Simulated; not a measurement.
This input for BaS in the antiNiAs structure was spoiled on purpose:

```yaml
crystal:
  lattice:
    - [4.41238258622, 0.0, 0.0]
    - [-2.20619129311, 3.821235410883, 0.0]
    - [0.0, 0.0, 7.7539147376]
  atoms:
    - { symbol: Ba, position: [0.3333333333333, 0.6666666666667, 0.25] }
    - { symbol: Ba, position: [0.6666666666667, 0.3333333333333, 0.75] }
    - { symbol: S, position: [0.0, 0.0, 0.0] }
    - { symbol: S, position: [0.0, 0.0, 0.5] }
basis:
  ecutwfc: 420
  ecutrho_ratio: 4
kpoints:
  mp_grid: { grid: [8, 8, 6] }
hamiltonian:
  xc: pbe
scf:
  occupations: { method: gaussian, width: 0.05 }
  max_iter: 50
output:
  forces: true
  stress: true
total_charge: 4
```

Launched as:
```sh
dft run input.yaml --threads 2 --pin off --max-ram 2662MiB --backend cpu --events-out ev --progress --plain --runs-dir out
```

**Question.** What is wrong with it?

**Answer.** A charge that the system can't hold. Against the sound input: total_charge: 4 (the cap on iterations is only a precaution).

What the program printed:

SCF trace (energy estimate counted from the last row):
| iteration | ΔE (eV) | density residual (eV) |
| --- | --- | --- |
| 1 | -4.555 | 8.93e0 |
| 2 | -0.026 | 1.45e0 |
| 3 | -0.044 | 4.54e-1 |
| 4 | -0.010 | 6.69e-2 |
| 5 | -4.2e-03 | 2.79e-2 |
| 6 | 1.2e-03 | 1.45e-3 |
| 7 | 8.8e-05 | 2.06e-5 |
| 8 | 0.000 | 2.48e-7 |
| 9 | 0.000 | 4.94e-9 |

```
SCF 1 converged in 9 iterations: F = -13731.463994 eV  dr2 = 4.94e-9
SCF converged after 9 iterations
Free energy (F): -13731.463994 eV
E sigma→0 (E₀):  -13731.455514 eV
Entropy (-TS):   -0.016959 eV (-4.240 meV/atom)
Fermi energy:    4.008921 eV
--- Forces (eV/Å), atoms counted from 1 ---
  atom   1  Ba     0.00000000     0.00000000     0.00000000
  atom   2  Ba     0.00000000     0.00000000     0.00000000
  atom   3  S      0.00000000     0.00000000     0.00000000
  atom   4  S      0.00000000     0.00000000     0.00000000
--- Stress (GPa, compression-positive) ---
       23.318246       0.000000       0.000000
        0.000000      23.318246       0.000000
        0.000000       0.000000      20.710796
  P = ⅓ Tr σ = 22.4491 GPa (224.491 kbar)
```

The run converged all the same; its pressure of 22 GPa shows the fault against the sound run's. The net charge is balanced by a uniform background. Cost: 4 s on 2 threads of Arm Neoverse V2, on a shared host, peak memory 0.41 GiB. The run before the change (PBE, 420 eV, 8×8×6 mesh) gave:

| run | P (GPa) | gap on the mesh (eV) | cell moment (μB) | largest force component (eV/Å) |
| --- | --- | --- | --- | --- |
| sound | 0.0 | 1.98 | – | 0.000 |
| spoiled | 22.4 | metal | – | 0.000 |

The start was a prototype's sites filled with these elements. The Crystallography Open Database lists the compound in space group Fm-3m (rock salt), so this is a trial structure.

Of that run: Kohn–Sham gaps of semilocal functionals lie under measured ones, often by a third or more.
